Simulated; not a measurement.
Consider a crystal of ScFeC6N6 in space group Fm-3m (No. 225), with Sc on 4b; Fe on 4a; C on 24e; N on 24e. The guess for ScFeC6N6 was made by a generator: cyanide-bridged rock-salt net of two metals, 0 guest cations a cell.

Method: DFT PBE, scalar-relativistic, plane waves, PAW. Cutoff 420 eV, Γ-centred mesh, Gaussian smearing, collinear spin.

Energies over the elements count from the elements' standard structures at the same level (N₂ as a molecule), with no fitted energy shifts.

Question: Give the relaxed lattice parameters and positions.

Answer:

Space group Fm-3m (No. 225). a = 10.519 Å, b = 10.519 Å, c = 10.519 Å, α = 90.00°, β = 90.00°, γ = 90.00°
```csv
atom,site,symmetry,x,y,z
Sc,4b,m-3m,0.5000,0.0000,0.0000
Fe,4a,m-3m,0.0000,0.0000,0.0000
C,24e,4m.m,0.1804,0.0000,0.0000
N,24e,4m.m,0.2916,0.0000,0.0000
```

Around Sc lie 6 N at 2.19 Å; around Fe lie 6 C at 1.90 Å; C is surrounded by 1 N at 1.17 Å and 1 Fe at 1.90 Å; N has 1 C at 1.17 Å and 1 Sc at 2.19 Å. Another local minimum with the same sites may exist.

Question: And its energy and gap?

Answer: The energy over the elements is −0.01 eV/atom, the gap on the 6×6×6 mesh of the 14-atom cell is 0 eV (a metal) and the net moment per atom is 0.07 μB. The moment by site is Fe 0.8 μB. The formation energy is too near zero to say whether this cell lies below the elements.

The last run used collinear spin and Gaussian smearing of 0.10 eV. The k mesh leaves some 4 meV/atom of noise in the energy of each metallic cell. The reference form of C is held partly by dispersion forces, which this level lacks. The magnetic state reached may not be the lowest. A structure relaxed within its symmetry needn't be a true minimum. Site moments count only spheres around the atoms; the net moment includes the space between them.

Wall times with 14 atoms in the input, where recorded: PBE single point, 24 s; PBE cell relaxation (2 runs), 80 s to 1.8 min each. They ran on one thread of AMD EPYC 7R43 (Zen 3). Launch command: `dft run input.yaml --threads 1 --pin off --max-ram 2560MiB --backend cpu --events-out ev --progress --plain --runs-dir out`. The times give a sense of scale, and aren't a controlled comparison. The hosts were shared, and the program was a development build.
